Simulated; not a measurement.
The calculation used an electronic-structure code, DFT PBE, scalar-relativistic, plane waves, PAW. All cells share a 420 eV cutoff and Γ-centred k meshes spaced at most about 0.3 Å⁻¹ (about 0.25 or finer for metals, 2π included). No spin polarisation.

All energies are static (0 K, no zero-point motion).

Two relaxed structures of ScGa₃As₂:

A.

```
Sc Ga As
1.0
     4.68862    0.00000    0.00000
     0.00000    4.68862    0.00000
     0.00000    0.00000    6.06865
Sc Ga As
1 3 2
Direct
  0.00000 0.00000 0.00251
  0.50000 0.00000 0.31800
  0.00000 0.50000 0.31800
  0.50000 0.50000 0.55465
  0.50000 0.00000 0.77503
  0.00000 0.50000 0.77503
```

B.

```
Sc Ga As
1.0
     3.91543    0.00000    0.00000
    -1.95771    3.39086    0.00000
     0.00000    0.00000    9.53025
Sc Ga As
1 3 2
Direct
  0.00000 0.00000 0.00000
  0.33333 0.66667 0.68705
  0.66667 0.33333 0.31294
  0.00000 0.00000 0.50000
  0.33333 0.66667 0.17008
  0.66667 0.33333 0.82992
```

Task: Which is lower in energy, and by how much?

Result: B is lower, by 246 meV/atom. A has space group P4mm (No. 99), 22.2 Å³/atom and no gap on its mesh; B has space group P-3m1 (No. 164), 21.1 Å³/atom and no gap. Counting As atoms around Ga and Sc (those within 1.25 times the shortest such distance or 1.15 times the sum of covalent radii, 1.27 where that leaves under three; a plus sign parts nearer from farther groups; the shortest distance is added where it exceeds 1.18 times the sum of covalent radii; a slash parts the counts of unlike sites), A has Sc 4, Ga 1+1/4 and B has Sc 6, Ga 3/6 from 3.9 Å. The denser one is the lower, and pressure would at first widen the difference. In A, Sc has 4 As at 2.72 Å and 4 Ga at 3.03 Å; Ga on a site of symmetry 2mm is surrounded by 2 Ga at 2.75 Å, 1 As at 2.77 Å, 2 Sc at 3.03 Å, 1 As at 3.30 Å and 4 Ga at 3.32 Å; around As lie 3 Ga at 2.70–2.77 Å, 2 Sc at 2.72 Å, 1 Ga at 3.30 Å and 4 As at 3.32 Å; 1 more site not described. In B, Sc has 6 As at 2.78 Å, 6 Ga at 3.74 Å and 6 Sc at 3.92 Å; Ga on a site of symmetry 3m has 3 As at 2.64 Å and 3 Ga at 2.88 Å; As has 3 Ga at 2.64 Å and 3 Sc at 2.78 Å; 1 more site not described. Both come from invented guesses.

Cells relaxed within their symmetry can be saddle points.
